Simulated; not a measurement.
## Sr2TiSnO6 (cubic perovskite sites, P4/mmm): zone-centre phonons and dielectric response

Perturbation theory with PBEsol on the PBEsol cell, ground state and force constants on a 6×6×4 mesh. The cell comes from a prototype generator: it can be a known phase or a hypothetical one. Spin polarisation is off.

It is tetragonal, P4/mmm (No. 123); a = 3.985 Å, c = 7.931 Å in the conventional setting, 12.59 Å³ an atom. Sr has 12 O at 2.75–2.87 Å; Sn has 6 O at 1.99–2.05 Å; O has 2 Sn at 1.99 Å and 4 Sr at 2.87 Å; O has 1 Ti at 1.91 Å and 1 Sn at 2.05 Å and 4 Sr at 2.82 Å; Ti has 6 O at 1.91–1.99 Å; O has 2 Ti at 1.99 Å and 4 Sr at 2.75 Å.

```
CELL_PARAMETERS angstrom
3.98459 0.00000 0.00000
0.00000 3.98459 0.00000
0.00000 0.00000 7.93120
ATOMIC_POSITIONS crystal
Sr 0.00000 0.00000 0.73975
Sn 0.50000 0.50000 0.00000
O 0.00000 0.50000 0.00000
O 0.50000 0.00000 0.00000
O 0.50000 0.50000 0.74099
Sr 0.00000 0.00000 0.26025
Ti 0.50000 0.50000 0.50000
O 0.00000 0.50000 0.50000
O 0.50000 0.00000 0.50000
O 0.50000 0.50000 0.25901
```

Optical modes without the longitudinal term (negative means imaginary):
```csv
ω (cm⁻¹),degeneracy,"IR intensity, summed over the level ((D/Å)²/amu)"
-157,2,155.69
79,1,25.27
85,2,0.00
107,2,0.35
130,1,0.00
132,2,6.94
159,1,0.00
185,2,9.53
200,1,23.26
233,2,7.29
258,1,2.35
272,2,0.00
286,1,0.00
473,2,11.87
490,1,2.66
618,1,48.29
759,1,0.00
770,2,27.80
```

One optical level at Γ is imaginary (157i cm⁻¹, printed negative): the cell isn't a minimum and would distort. Of the real levels 11 are infrared active, the strongest at 618 cm⁻¹.

ε∞: 5.11 along x and y, 4.97 along z. Born charges, averaged over directions: Sr +2.56, Sn +4.56, O -3.04 to -2.36, Ti +6.61 e. The program notes that the ground state's band table doesn't vouch for all the bands that the response reads.

For comparison, on the r2SCAN cell the mean ε∞ is 4.58 with r2SCAN (ground state on 6×6×4; least gap 2.34 eV).

No spin-orbit coupling is included; it can move band edges with weight on the heavy atoms by tenths of an eV.

Time and hardware: 7 timed runs behind this needed 9.5 to 51 s of wall time each (median 40 s), on 2 threads of AMD EPYC 7R13 (Zen 3), plus one NVIDIA H100 GPU for 2 of the runs. For example: PBE band structure (10 atoms), 9.5 s on 2 threads; r2SCAN single point (10 atoms), 12 s on 2 threads; PBEsol relaxation (10 atoms), 34 s on 2 threads; PBE relaxation (10 atoms), 40 s on 2 threads; PBEsol phonon run, 45 s on one NVIDIA H100 GPU, with 2 threads; r2SCAN relaxation (10 atoms), 51 s on 2 threads. The times give a sense of scale, and aren't a controlled comparison. The hosts were shared, and the program was a development build.
